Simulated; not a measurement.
The cell is La3ScN4, ordered on the rocksalt lattice (P4/mmm) with 8 atoms a cell; cell and atoms were relaxed with r2SCAN. It is tetragonal, P4/mmm (No. 123); conventional cell a = 3.643 Å, c = 10.345 Å, 17.16 Å³ an atom. Sc is surrounded by 6 N at 2.22–2.58 Å; N is surrounded by 1 Sc at 2.22 Å and 5 La at 2.58–2.95 Å; La is surrounded by 6 N at 2.37–2.80 Å; N is surrounded by 6 La at 2.58–2.80 Å; La is surrounded by 6 N at 2.58–2.95 Å; N is surrounded by 2 La at 2.37 Å and 4 Sc at 2.58 Å.

```
Sc N La
1.0
     3.64326    0.00000    0.00000
     0.00000    3.64326    0.00000
     0.00000    0.00000   10.34478
Sc N La
1 4 3
Direct
  0.00000 0.00000 0.00000
  0.00000 0.00000 0.21455
  0.50000 0.50000 0.50000
  0.00000 0.00000 0.78545
  0.50000 0.50000 0.00000
  0.50000 0.50000 0.22929
  0.00000 0.00000 0.50000
  0.50000 0.50000 0.77071
```

The questions ask for values computed with an electronic-structure code on this geometry. The calculation is non-magnetic, and the structure need not be a phase that has been made.

Given (8×8×4 mesh): PBE gives no gap: the lowest nominally empty band dips 0.24 eV below the top of the last filled one (its bottom at Γ, the top at M), so the cell is a metal or semimetal at this level.

(1) Estimate the gap with PBE+SOC on 8×8×4.

(2) Estimate the gap with r2SCAN on 8×8×4.

(3) What does HSE06 give for the gap (4×4×2 mesh)?

(4) Roughly how does the cost of the HSE06 run (4×4×2) compare with r2SCAN's (8×8×4)?

(5) What do these levels agree on?

Answers

(1) With PBE+SOC the bands overlap by 0.29 eV (counted from 1, band 64 peaks at M–A (0.50 of the way from M) and band 65 bottoms out at Γ): no gap.

(2) With r2SCAN the bands overlap by 0.01 eV (counted from 1, band 32 peaks at M and band 33 bottoms out at Γ): no gap.

(3) With HSE06 the valence top lies at M and the conduction bottom at Γ, 0.49 eV higher; the smallest vertical gap, at M, is 0.62 eV.

(4) About 5 times as much (9 core-minutes against 100 core-seconds, on 4 threads of Arm Neoverse N1, with other jobs on the host).

(5) The levels disagree on the kind of gap: indirect with HSE06; no gap with PBE, PBE+SOC, r2SCAN.

Only the levels marked +SOC include spin-orbit coupling.

The meshes of the hybrids are coarse, so their gaps aren't converged to the digits shown.
